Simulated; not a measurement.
Consider a crystal of DySb in space group P-6m2 (No. 187), with Dy on 1b; Sb on 1c.

Theory: DFT PBE, scalar-relativistic, plane waves, PAW, and for the lanthanide a 4f-in-core norm-conserving potential. Cutoff 630 eV, Γ-centred mesh, Gaussian smearing, no spin polarisation.

Formation energies are uncorrected and refer to the elements' standard structures at the same level.

Problem. Predict the relaxed structure.

Solution.

Space group P-6m2 (No. 187). a = 4.267 Å, b = 4.267 Å, c = 3.887 Å, α = 90.00°, β = 90.00°, γ = 120.00°
| atom | site | symmetry | x | y | z |
| --- | --- | --- | --- | --- | --- |
| Dy | 1b | -6m2 | 0.0000 | 0.0000 | 0.5000 |
| Sb | 1c | -6m2 | 0.3333 | 0.6667 | 0.0000 |

It has the tungsten carbide type. Dy has 6 Sb at 3.14 Å; around Sb lie 6 Dy at 3.14 Å. Another local minimum with the same sites may exist.

Problem. And its energy and gap?

Solution. The energy over the elements is −0.91 eV/atom and the gap on the 18×18×14 mesh of the 2-atom cell is 0 eV (the bands overlap slightly).

The last run used Gaussian smearing of 0.10 eV. These runs have no spin–orbit coupling, which can matter for Sb. The zero gap may come from the functional, which often closes small gaps, or the cell may be a true semimetal. A structure relaxed within its symmetry needn't be a true minimum. Another cell of DySb relaxed alike, in Fm-3m, lies 237 meV/atom lower, so this cell isn't the stable form at this level.

The lanthanide is trivalent by construction, without f bands, f moments or other valences. The reference runs of the other elements, and any phases without the lanthanide, used 420 eV, which shifts energies against them by under 10 meV/atom. The lanthanide's reference is the lowest of its hcp, dhcp and fcc cells.

Wall times with 2 atoms in the input, where recorded: PBE single point, 4.1 s; PBE cell relaxation (3 runs), 19 s to 7.1 min each. They ran on one thread of Arm Neoverse V1. Launch command: `dft run input.yaml --threads 1 --pin off --max-ram 2560MiB --backend cpu --events-out ev --progress --plain --runs-dir out`. This isn't a like-for-like benchmark. The hosts were shared, and the program was a development build.
